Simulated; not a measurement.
# A Be–O split interstitial in perovskite SrHfO3, 41 atoms, charge 0, part 2 of 3

unnamed code, PAW. Earlier steps stand in the parts before.

## Step 3: HSE06 single point

File in.yaml:

```yaml
crystal:
  lattice:
    - [8.211132, 0.000000, 0.000000]
    - [0.000000, 8.211132, 0.000000]
    - [0.000000, 0.000000, 8.211132]
  atoms:
    - { symbol: Sr, position: [0.013032, 0.018983, 0.014522] }
    - { symbol: Sr, position: [0.020786, 0.992714, 0.491679] }
    - { symbol: Sr, position: [0.004664, 0.510157, 0.009175] }
    - { symbol: Sr, position: [0.010289, 0.510931, 0.499300] }
    - { symbol: Sr, position: [0.482837, 0.002043, 0.002634] }
    - { symbol: Sr, position: [0.522735, 0.950724, 0.497257] }
    - { symbol: Sr, position: [0.485610, 0.498491, 0.988251] }
    - { symbol: Sr, position: [0.539646, 0.543331, 0.495136] }
    - { symbol: Hf, position: [0.256063, 0.256422, 0.270342] }
    - { symbol: Hf, position: [0.225231, 0.254637, 0.755298] }
    - { symbol: Hf, position: [0.250870, 0.750748, 0.245777] }
    - { symbol: Hf, position: [0.244194, 0.753566, 0.757426] }
    - { symbol: Hf, position: [0.741808, 0.252497, 0.246803] }
    - { symbol: Hf, position: [0.743106, 0.252561, 0.745467] }
    - { symbol: Hf, position: [0.756103, 0.752975, 0.240652] }
    - { symbol: Hf, position: [0.754425, 0.755397, 0.757332] }
    - { symbol: O, position: [0.200658, 0.269660, 0.001628] }
    - { symbol: O, position: [0.301087, 0.133167, 0.507300] }
    - { symbol: O, position: [0.297804, 0.731732, 0.002181] }
    - { symbol: O, position: [0.217570, 0.756358, 0.502515] }
    - { symbol: O, position: [0.782099, 0.273449, 0.993112] }
    - { symbol: O, position: [0.640468, 0.237669, 0.492979] }
    - { symbol: O, position: [0.712328, 0.714361, 0.999250] }
    - { symbol: O, position: [0.785277, 0.775047, 0.499287] }
    - { symbol: O, position: [0.992290, 0.230674, 0.300786] }
    - { symbol: O, position: [0.984391, 0.229054, 0.684167] }
    - { symbol: O, position: [0.999447, 0.774005, 0.208428] }
    - { symbol: O, position: [0.994232, 0.780369, 0.797401] }
    - { symbol: O, position: [0.493601, 0.268429, 0.187732] }
    - { symbol: O, position: [0.480282, 0.278793, 0.755578] }
    - { symbol: O, position: [0.501645, 0.741479, 0.280502] }
    - { symbol: O, position: [0.496007, 0.736722, 0.719064] }
    - { symbol: O, position: [0.253389, 0.000730, 0.217777] }
    - { symbol: O, position: [0.244725, 0.002254, 0.799421] }
    - { symbol: O, position: [0.206665, 0.504611, 0.246729] }
    - { symbol: O, position: [0.192260, 0.507408, 0.764656] }
    - { symbol: O, position: [0.726756, 0.002363, 0.225496] }
    - { symbol: O, position: [0.711641, 0.004171, 0.766359] }
    - { symbol: O, position: [0.768746, 0.501518, 0.279098] }
    - { symbol: O, position: [0.763315, 0.502029, 0.715848] }
    - { symbol: Be, position: [0.443795, 0.256599, 0.546517] }
  symmetry: { detect: false }
kpoints:
  mp_grid: { grid: [1, 1, 1], shift: [0.25, 0.25, 0.25] }
hamiltonian:
  xc: hse06
scf:
  occupations: { method: fermi_dirac, width: 0.01 }
output:
  forces: true
  eigenvalues: true
  populations: true
  eigenstates: { kpoints: [[0.25, 0.25, 0.25]], e_range: [-6.0, 6.0], localisation: true }
```

On the command line:

```bash
$ dft run in.yaml --threads 8 --pin off --max-ram 13300MiB --runs-dir r --events-out ev --progress --plain
```

Standard output:

```text
Pseudopotentials: kind: paw
Functional definition: HSE06
  parameter a = 0.25
  parameter omega = 0.11/bohr
  exchange = pbe_x - a*pbe_x_sr(omega) + a*exact_x_sr(omega)
  correlation = pbe_c
Crystal: 41 atoms, lattice volume = 553.617 Å³
Basis set: ecut = 420 eV, 10827 PW (Γ), exchange–correlation on 120×120×120 points (8 copies of the dense FFT grid, shifted against one another)
Bands: 261, of which v1, the nominal top of the filled ones, is band 217 counted from 1 (216 counted from 0)
Symmetry: 1 space group operations
k-points: 1
Non-local potential: Sr, projectors of the file, l = 0: 3, l = 1: 2, l = 2: 2
Non-local potential: Hf, projectors of the file, l = 0: 3, l = 1: 2, l = 2: 2, l = 3: 3
Non-local potential: O, projectors of the file, l = 0: 2, l = 1: 2, l = 2: 1
Non-local potential: Be, projectors of the file, l = 0: 2, l = 1: 2, l = 2: 1
PAW form: soft (Blöchl's): semilocal exchange-correlation on the pseudo side does not see the compensation charge
PAW frozen core: Sr, regenerated for the run's functional, and the local potential with it (the file was generated under x = pbe(κ = 0.804, μ = 0.2195149727645171), c = pbe(β = 0.06672455060314922))
PAW frozen core: Hf, regenerated for the run's functional, and the local potential with it (the file was generated under x = pbe(κ = 0.804, μ = 0.2195149727645171), c = pbe(β = 0.06672455060314922))
PAW frozen core: O, regenerated for the run's functional, and the local potential with it (the file was generated under x = pbe(κ = 0.804, μ = 0.2195149727645171), c = pbe(β = 0.06672455060314922))
PAW frozen core: Be, regenerated for the run's functional, and the local potential with it (the file was generated under x = pbe(κ = 0.804, μ = 0.2195149727645171), c = pbe(β = 0.06672455060314922))
PAW one-centre angular grid: Sr, 110 points (default); XC on 64 Gauss nodes
PAW one-centre angular grid: Hf, 590 points (default); XC on 64 Gauss nodes
PAW one-centre angular grid: O, 110 points (default); XC on 96 Gauss nodes
PAW one-centre angular grid: Be, 110 points (default); XC on 64 Gauss nodes
Initial density: superposition of atomic densities (neutral atoms: chi_scale 0, normalization atom), corrected by the library's trained network
Initial wavefunctions: pseudopotential atomic-orbital guess
Functional: x = pbe(κ = 0.804, μ = 0.2195149727645171), c = pbe(β = 0.06672455060314922), warm-up for x = pbe(κ = 0.804, μ = 0.2195149727645171) + 0.25 (exact − pbe) at short range (hse, ω = 0.20786987370883472 Å⁻¹), c = pbe(β = 0.06672455060314922); HSE06 as pw.x's `hse` composes it (authors' and Libxc's form: `xc: wpbeh`)
SCF iter   1: F=—  HF=-167905.298278 eV  |F-HF|=—  |Δ(HF+E_count)|=         —  Δρ=6.10e-3  dr2=5.32e-1  ethr=1.77e-3  ⟨swp⟩=11.0  Hψ=1211  notcnv=0
preconditioner: auto → none  [insulator: Δε(μ)=1.292 eV  Ē_g=14.513 eV  σ=0.010 eV  W_gap=1.00  n_scr=170 (ndim 8)  ℏωp=29.7 eV  f_vac=0.016  D(μ)=0.00/eV (n_scr^D=0)]
SCF iter   2: F=—  HF=-167905.248945 eV  |F-HF|=—  |Δ(HF+E_count)|=   4.93e-2  Δρ=6.01e-3  dr2=3.63e-1  ethr=1.23e-4  ⟨swp⟩=7.0  Hψ=796  notcnv=0  defer=12
iter 3 solved again at ethr=4.69e-6 eV; its pass at ethr=8.36e-5 eV (dr2=2.03e-2 eV) is discarded
SCF iter   3: F=—  HF=-167905.173854 eV  |F-HF|=—  |Δ(HF+E_count)|=   7.51e-2  Δρ=1.96e-3  dr2=2.07e-2  ethr=4.69e-6  ⟨swp⟩=8.0  Hψ=1346  notcnv=0  defer=17
SCF iter   4: F=—  HF=-167905.171789 eV  |F-HF|=—  |Δ(HF+E_count)|=   2.06e-3  Δρ=9.57e-4  dr2=5.70e-3  ethr=4.69e-6  ⟨swp⟩=7.0  Hψ=722  notcnv=0  defer=5
SCF iter   5: F=—  HF=-167905.170967 eV  |F-HF|=—  |Δ(HF+E_count)|=   8.23e-4  Δρ=3.48e-4  dr2=4.24e-4  ethr=1.31e-6  ⟨swp⟩=6.0  Hψ=699  notcnv=0  defer=10
SCF iter   6: F=—  HF=-167905.171028 eV  |F-HF|=—  |Δ(HF+E_count)|=   6.13e-5  Δρ=1.76e-4  dr2=1.38e-4  ethr=9.77e-8  ⟨swp⟩=6.0  Hψ=678  notcnv=0  defer=9
SCF iter   7: F=-167905.171022 eV  HF=-167905.171032 eV  |F-HF|=9.93e-6  |Δ(HF+E_count)|=   3.94e-6  Δρ=6.20e-5  dr2=2.09e-5  ethr=3.18e-8  ⟨swp⟩=6.0  Hψ=593  notcnv=0  defer=5
SCF 1 stopped early in 7 iterations: F = -167905.171022 eV  dr2 = 2.09e-5
Initial density: handed on by an earlier stage of this run
Initial wavefunctions: those handed on with the density
Functional: x = pbe(κ = 0.804, μ = 0.2195149727645171) + 0.25 (exact − pbe) at short range (hse, ω = 0.20786987370883472 Å⁻¹), c = pbe(β = 0.06672455060314922); HSE06 as pw.x's `hse` composes it (authors' and Libxc's form: `xc: wpbeh`)
Exchange kernel: α = 0.2500, screened, ω = 0.2079 Å⁻¹, Wigner–Seitz truncation, v(0) = 795.0058 eV·Å³, q-mesh 1×1×1, nearest image of the exchange supercell L = 8.21 Å, pair-density grid 40×40×40, without the augmentation charges, whose exchange is taken in its separable form (sized by the pseudopotential files, 54×54×54 at the most)
Frozen-core exchange: fock
SCF iter   1: F=—  HF=-167925.927494 eV  |F-HF|=—  |Δ(HF+E_count)|=         —  Δρ=9.19e-3  dr2=5.73e-1  ethr=4.82e-8  ⟨swp⟩=16.0  Hψ=1718  notcnv=0
preconditioner: auto → none  [insulator: Δε(μ)=1.854 eV  Ē_g=17.608 eV  σ=0.010 eV  W_gap=1.00  n_scr=170 (ndim 8)  ℏωp=29.7 eV  f_vac=0.015  D(μ)=0.00/eV (n_scr^D=0)]
SCF iter   2: F=—  HF=-167925.444336 eV  |F-HF|=—  |Δ(HF+E_count)|=   4.83e-1  Δρ=6.78e-3  dr2=1.59e-1  ethr=4.82e-8  ⟨swp⟩=7.0  Hψ=1358  notcnv=0
SCF iter   3: F=—  HF=-167925.407427 eV  |F-HF|=—  |Δ(HF+E_count)|=   3.69e-2  Δρ=1.93e-3  dr2=4.06e-2  ethr=4.82e-8  ⟨swp⟩=6.0  Hψ=1122  notcnv=0
SCF iter   4: F=—  HF=-167925.602514 eV  |F-HF|=—  |Δ(HF+E_count)|=   1.95e-1  Δρ=1.66e-3  dr2=1.78e-2  ethr=4.82e-8  ⟨swp⟩=6.0  Hψ=1193  notcnv=0
SCF iter   5: F=—  HF=-167925.593456 eV  |F-HF|=—  |Δ(HF+E_count)|=   9.06e-3  Δρ=6.29e-4  dr2=2.29e-3  ethr=4.82e-8  ⟨swp⟩=5.0  Hψ=1050  notcnv=0
SCF iter   6: F=—  HF=-167925.592440 eV  |F-HF|=—  |Δ(HF+E_count)|=   1.02e-3  Δρ=2.13e-4  dr2=3.70e-4  ethr=4.82e-8  ⟨swp⟩=5.0  Hψ=825  notcnv=0
SCF iter   7: F=—  HF=-167925.594800 eV  |F-HF|=—  |Δ(HF+E_count)|=   2.36e-3  Δρ=1.77e-4  dr2=1.91e-4  ethr=2.89e-8  ⟨swp⟩=5.0  Hψ=850  notcnv=0
SCF iter   8: F=-167925.594741 eV  HF=-167925.594743 eV  |F-HF|=2.77e-6  |Δ(HF+E_count)|=   5.61e-5  Δρ=4.16e-5  dr2=1.26e-5  ethr=2.89e-8  ⟨swp⟩=4.0  Hψ=577  notcnv=0
SCF 2 stopped early in 8 iterations: F = -167925.594741 eV  dr2 = 1.26e-5
  Residual-converged pass: ⟨swp⟩=5.0  Hψ=843  notcnv=0  max |occ|·‖R‖ = 4.9e-6 eV (tolerance 6.7e-6 eV)  dr2=1.27e-5  dr2_onsite=1.85e-6  max |Δocc| = 0.0e0
hybrid outer 1: dexx = +2.055e-1 eV, tail = 4.11e-3 eV
SCF iter   1: F=—  HF=-167925.586832 eV  |F-HF|=—  |Δ(HF+E_count)|=         —  Δρ=9.33e-5  dr2=2.96e-5  ethr=4.74e-6  ⟨swp⟩=10.0  Hψ=549  notcnv=0
preconditioner: auto → none  [insulator: Δε(μ)=1.792 eV  Ē_g=17.400 eV  σ=0.010 eV  W_gap=1.00  n_scr=170 (ndim 8)  ℏωp=29.7 eV  f_vac=0.019  D(μ)=0.00/eV (n_scr^D=0)]
SCF iter   2: F=—  HF=-167925.586861 eV  |F-HF|=—  |Δ(HF+E_count)|=   2.90e-5  Δρ=4.34e-5  dr2=6.84e-6  ethr=6.11e-9  ⟨swp⟩=5.0  Hψ=840  notcnv=0
SCF iter   3: F=—  HF=-167925.586861 eV  |F-HF|=—  |Δ(HF+E_count)|=   3.09e-7  Δρ=1.97e-5  dr2=8.24e-7  ethr=1.29e-9  ⟨swp⟩=3.0  Hψ=559  notcnv=0
SCF iter   4: F=—  HF=-167925.586863 eV  |F-HF|=—  |Δ(HF+E_count)|=   2.55e-6  Δρ=1.26e-5  dr2=8.13e-7  ethr=1.57e-10  ⟨swp⟩=6.0  Hψ=851  notcnv=0  defer=2
SCF iter   5: F=—  HF=-167925.586863 eV  |F-HF|=—  |Δ(HF+E_count)|=   1.52e-7  Δρ=5.53e-6  dr2=2.96e-7  ethr=1.57e-10  ⟨swp⟩=4.0  Hψ=655  notcnv=0
SCF iter   6: F=—  HF=-167925.586863 eV  |F-HF|=—  |Δ(HF+E_count)|=   7.67e-8  Δρ=1.10e-6  dr2=1.12e-8  ethr=6.71e-11  ⟨swp⟩=3.0  Hψ=544  notcnv=0
SCF iter   7: F=-167925.586863 eV  HF=-167925.586863 eV  |F-HF|=7.86e-10  |Δ(HF+E_count)|=  3.20e-10  Δρ=4.56e-7  dr2=6.11e-9  ethr=3.09e-12 (applied; sched 1.54e-12)  ⟨swp⟩=4.0  Hψ=535  notcnv=0
SCF 3 converged in 7 iterations: F = -167925.586863 eV  dr2 = 6.11e-9
  Residual-converged pass: ⟨swp⟩=3.0  Hψ=589  notcnv=0  max |occ|·‖R‖ = 1.5e-6 eV (tolerance 2.0e-6 eV)  dr2=6.12e-9  dr2_onsite=8.58e-11  max |Δocc| = 0.0e0
[... from here the SCF cycle lines were not kept, up to the last twenty ...]
hybrid outer 2: dexx = +1.914e-5 eV, tail = 6.08e-7 eV, Δε = 9.10e-3 eV (about 2.71e-4 eV left of the loop's levels), ΔF = 7.47e-3 eV/Å (tail 1.20e-3)
SCF iter   1: F=—  HF=-167925.586861 eV  |F-HF|=—  |Δ(HF+E_count)|=         —  Δρ=2.93e-6  dr2=4.69e-8  ethr=7.00e-10  ⟨swp⟩=20.0  Hψ=756  notcnv=2
preconditioner: auto → none  [insulator: Δε(μ)=1.792 eV  Ē_g=17.401 eV  σ=0.010 eV  W_gap=1.00  n_scr=170 (ndim 8)  ℏωp=29.7 eV  f_vac=0.019  D(μ)=0.00/eV (n_scr^D=0)]
SCF iter   2: F=-167925.586861 eV  HF=-167925.586861 eV  |F-HF|=1.57e-9  |Δ(HF+E_count)|=   1.36e-8  Δρ=9.03e-7  dr2=3.88e-9  ethr=9.27e-12  ⟨swp⟩=4.0  Hψ=687  notcnv=0
SCF 4 converged in 2 iterations: F = -167925.586861 eV  dr2 = 3.88e-9
  Residual-converged pass: ⟨swp⟩=2.0  Hψ=478  notcnv=0  max |occ|·‖R‖ = 3.0e-6 eV (tolerance 3.0e-6 eV)  dr2=3.92e-9  dr2_onsite=3.28e-10  max |Δocc| = 0.0e0
hybrid outer 3: dexx = +1.111e-8 eV, tail = 9.35e-9 eV, Δε = 1.07e-4 eV (about 2.14e-5 eV left of the loop's levels), ΔF = 2.45e-4 eV/Å (tail 2.60e-4)
NSCF: frozen V_eff on 1 k-points
hybrid SCF converged: 3 outer / 17 inner (+7 warm-up), last move |dexx| = 1.11e-8 eV, tail = 9.35e-9 eV
Stability not checked: this state was not tested for a lower state beside it, because the functional holds exact exchange (a hybrid, or Hartree-Fock), whose exchange loop this test does not read (fock_operator; see scf.lower_state_search)
Free energy (F): -167925.586861 eV
Harris-Foulkes:  -167925.586861 eV  (|F-HF|=1.57e-9)
Internal energy: -167925.586861 eV  (E = F + TS)
E sigma→0 (E₀):  -167925.586861 eV
Fermi energy:    14.988007 eV
--- Per-component energies (eV) ---
  E_band       = -1951.149447
  E_kinetic    = 9581.198476
  E_local      = -64571.340468  (includes V_loc(G=0)·N_el)
  E_nonlocal   = -7320.858275
  E_hartree    = 28372.139875
  E_xc         = -4449.707708
  E_vxc        = -4543.669613  (∫ρ·V_xc dr)
  E_exx        = -1582.727097  (= α·E_x^exact, valence–valence)
  E_paw        = -80307.600128  (= ΣΔE_a)
  E_vpaw       = 11324.636263  (= ΣTr[D̂ρ^β])
  E_aug_tail   = 0.058539  (compensation charges beyond the density's cutoff)
  E_ewald      = -47652.341720
  E_core_change = 5.591649  (= ΣΔE_core)
  E_smearing   = -0.000000  (= −TS)
  E_closure    = -0.000003  (closes the sum)
  Σ components = -167925.586861   (vs F -167925.586861, Δ=0.00e0)
--- Forces (eV/Å), atoms counted from 1 ---
  atom   1  Sr     0.00190296    -0.01659821    -0.00327820
  atom   2  Sr     0.00431271    -0.02134342     0.00491281
  atom   3  Sr     0.00720724    -0.01206870     0.01497922
  atom   4  Sr     0.04059439    -0.01244016    -0.01961868
  atom   5  Sr    -0.00502445     0.01063157    -0.00035715
  atom   6  Sr    -0.06932109     0.03840536     0.00249287
  atom   7  Sr    -0.01276618     0.00137692     0.02432068
  atom   8  Sr    -0.07675330    -0.02403417     0.00475505
  atom   9  Hf     0.10915538     0.09570105     0.16694825
  atom  10  Hf     0.11766411     0.01079249    -0.10695510
  atom  11  Hf    -0.03440603    -0.06534008     0.00278417
  atom  12  Hf    -0.01820002    -0.00540574     0.02473241
  atom  13  Hf    -0.09406087     0.03109779    -0.03633517
  atom  14  Hf    -0.01814430     0.00502550     0.00403405
  atom  15  Hf     0.00338555    -0.01632088    -0.03092746
  atom  16  Hf     0.00814159    -0.03060266     0.03737923
  atom  17  O     -0.02489454    -0.03320113    -0.07217882
  atom  18  O      0.14258407    -0.05967262     0.09070660
  atom  19  O     -0.05230837     0.01996299    -0.01184848
  atom  20  O      0.01228062     0.04473367    -0.01221197
  atom  21  O     -0.01781315    -0.00461332    -0.02900239
  atom  22  O      0.07978014    -0.06187011     0.10149918
  atom  23  O      0.03990091     0.04419510     0.00077232
  atom  24  O     -0.03981727     0.01802056    -0.01018679
  atom  25  O     -0.10655217    -0.00070249     0.00700605
  atom  26  O     -0.08798391     0.00515092     0.05235580
  atom  27  O     -0.04978287    -0.00200610     0.02109415
  atom  28  O     -0.05122911    -0.00922227    -0.04450616
  atom  29  O      0.09721202    -0.01687245    -0.03438826
  atom  30  O      0.02794253    -0.08979416    -0.05201033
  atom  31  O      0.02054479     0.00446064    -0.01997976
  atom  32  O      0.01623739     0.01642092     0.02658534
  atom  33  O      0.01566640    -0.04853295    -0.00654938
  atom  34  O      0.00179263    -0.00029635    -0.00436223
  atom  35  O      0.00448626     0.10793145    -0.10091675
  atom  36  O      0.01066359    -0.00087542     0.05277877
  atom  37  O      0.05141845     0.01363024     0.02054852
  atom  38  O      0.04820868     0.03726828    -0.00238900
  atom  39  O     -0.00133126    -0.01205867    -0.03729197
  atom  40  O      0.01076054    -0.01481877     0.04241197
  atom  41  Be    -0.11144546     0.05386375    -0.06777970
  max |Σ_I F_I| component: 2.37e-5 eV/Å
--- Band table (eV) ---
  k-point 0: bands = ["-53.0646", "-52.9369", "-52.7025", "-52.6760", "-52.6106", "-52.4870", "-52.4640", "-52.3940", "-24.5452", "-24.4821", "-24.3688", "-24.3601", "-24.3517", "-24.2795", "-24.1749", "-23.8610", "-20.5694", "-20.5333", "-20.5241", "-20.4379", "-20.3775", "-20.3461", "-20.3085", "-20.2680", "-20.2300", "-20.2120", "-20.2082", "-20.1673", "-20.1454", "-20.0872", "-20.0769", "-20.0528", "-20.0153", "-19.9997", "-19.9924", "-19.9491", "-19.9320", "-19.9136", "-19.7849", "-19.6717", "-9.0211", "-8.6523", "-8.5537", "-8.5363", "-8.3794", "-8.2908", "-8.1228", "-8.0597", "-7.9704", "-7.9359", "-7.8759", "-7.7931", "-7.7696", "-7.6810", "-7.6258", "-7.5601", "-7.4963", "-7.4602", "-7.4264", "-7.3958", "-7.3122", "-7.2778", "-7.1459", "-7.1331", "-5.3417", "-5.2949", "-5.2370", "-5.2025", "-5.1669", "-5.1446", "-5.1254", "-5.1214", "-5.0610", "-5.0530", "-5.0360", "-5.0163", "-4.9379", "-4.9085", "-4.8814", "-4.8500", "-4.8235", "-4.7863", "-4.7492", "-4.6951", "-4.6277", "-4.5768", "-4.4802", "-4.3976", "-2.9178", "-2.9132", "-2.9049", "-2.8974", "-2.8891", "-2.8735", "-2.8605", "-2.7871", "-2.7828", "-2.7789", "-2.7731", "-2.7693", "-2.7432", "-2.7376", "-2.5212", "-2.5077", "-2.5044", "-2.5017", "-2.4975", "-2.4877", "-2.4870", "-2.4859", "-2.4843", "-2.4805", "-2.4733", "-2.4714", "-2.4681", "-2.4670", "-2.4607", "-2.4535", "-2.4502", "-2.4371", "-2.4329", "-2.4184", "-2.4133", "-2.3155", "-2.3050", "-2.3039", "-2.3017", "-2.3000", "-2.2959", "-2.2877", "-2.2834", "-2.2750", "-2.2725", "-2.2701", "-2.2684", "-2.2652", "-2.2640", "-2.2587", "-2.2566", "-2.2451", "-2.2421", "-2.2185", "-2.2140", "-2.1846", "5.0910", "5.5104", "5.6068", "5.6760", "5.7954", "5.8326", "5.8666", "5.9513", "6.0487", "6.1162", "6.1671", "6.1884", "6.2598", "6.3191", "6.4109", "6.4939", "6.6118", "6.6878", "6.7829", "6.8432", "6.9409", "7.0397", "7.0556", "7.1146", "7.2014", "7.2350", "7.2583", "7.3325", "7.3719", "7.3917", "7.4660", "7.4755", "7.5807", "7.6116", "7.6407", "7.6951", "7.7598", "7.8318", "7.8882", "7.9629", "8.0708", "8.1002", "8.1659", "8.2730", "8.3155", "8.3459", "8.4390", "8.4952", "8.5470", "8.6307", "8.6961", "8.7365", "8.7882", "8.8253", "8.8788", "8.9004", "8.9102", "8.9309", "8.9873", "9.0311", "9.0800", "9.1177", "9.1792", "9.2086", "9.2951", "9.3743", "9.4337", "9.4500", "9.5426", "9.5871", "9.7165", "9.8787", "14.0920", "15.8840", "16.0317", "16.1289", "16.2712", "16.3704", "16.5463", "16.7321", "16.9400", "17.0512", "17.1798", "17.3175", "17.4042", "17.4583", "17.5352", "17.5690", "17.6026", "17.7129", "17.7815", "17.8366", "18.0058", "18.0704", "18.1747", "18.2234", "18.2914", "18.4275", "18.4758", "18.5421", "18.6216", "18.6992", "18.7751", "18.8578", "18.9051", "19.0360", "19.0890", "19.1816", "19.2267", "19.3041", "19.3472", "19.4121", "19.5392", "19.5868", "19.6649", "19.7840", "19.8480"]
--- Löwdin populations: 41 sites ---
  site symbol       q [e]
     0     Sr      8.2405
     1     Sr      8.2356
     2     Sr      8.2315
     3     Sr      8.2783
     4     Sr      8.2323
     5     Sr      8.2317
     6     Sr      8.2289
     7     Sr      8.3339
     8     Hf     24.8628
     9     Hf     24.8186
    10     Hf     24.6855
    11     Hf     24.6576
    12     Hf     24.6052
    13     Hf     24.6159
    14     Hf     24.6885
    15     Hf     24.6703
    16      O      6.9476
    17      O      7.1009
    18      O      6.9110
    19      O      6.9552
    20      O      6.8985
    21      O      7.0475
    22      O      6.8831
    23      O      6.9866
    24      O      6.9596
    25      O      6.8906
    26      O      6.9069
    27      O      6.8818
    28      O      6.9154
    29      O      6.9849
    30      O      6.9641
    31      O      6.9761
    32      O      6.9434
    33      O      6.9287
    34      O      6.9060
    35      O      6.9213
    36      O      6.9025
    37      O      6.9006
    38      O      6.9243
    39      O      6.9252
    40     Be      0.6417
  spilling = 0.007326 (of n_electrons = 434.000000)
```

Wall time 5.8 min (8 threads of Arm Neoverse-N1, shared host); peak memory 2.9 GiB.

Spacing of the frontier levels at the single k point (¼, ¼, ¼): 1.79 eV (14.092 to 15.884 eV).

Frontier states and how far they spread:

```tsv
level (eV)	spin	filling	atoms sharing it	main element	its share	largest atom
0.00	both	2.00	7.5	O	0.33	Be41 (0.29)
1.79	both	0.00	18.0	Hf	0.51	Hf9 (0.13)
1.94	both	0.00	17.5	Hf	0.54	Hf13 (0.13)
2.04	both	0.00	22.3	Hf	0.51	Hf15 (0.10)
2.18	both	0.00	15.7	Hf	0.55	Hf14 (0.15)
2.28	both	0.00	19.1	Hf	0.57	Hf15 (0.11)
```

The largest force by HSE06 is 0.22 eV/Å, on Hf9: the geometry is not this level's minimum.

[end of part 2 of 3]
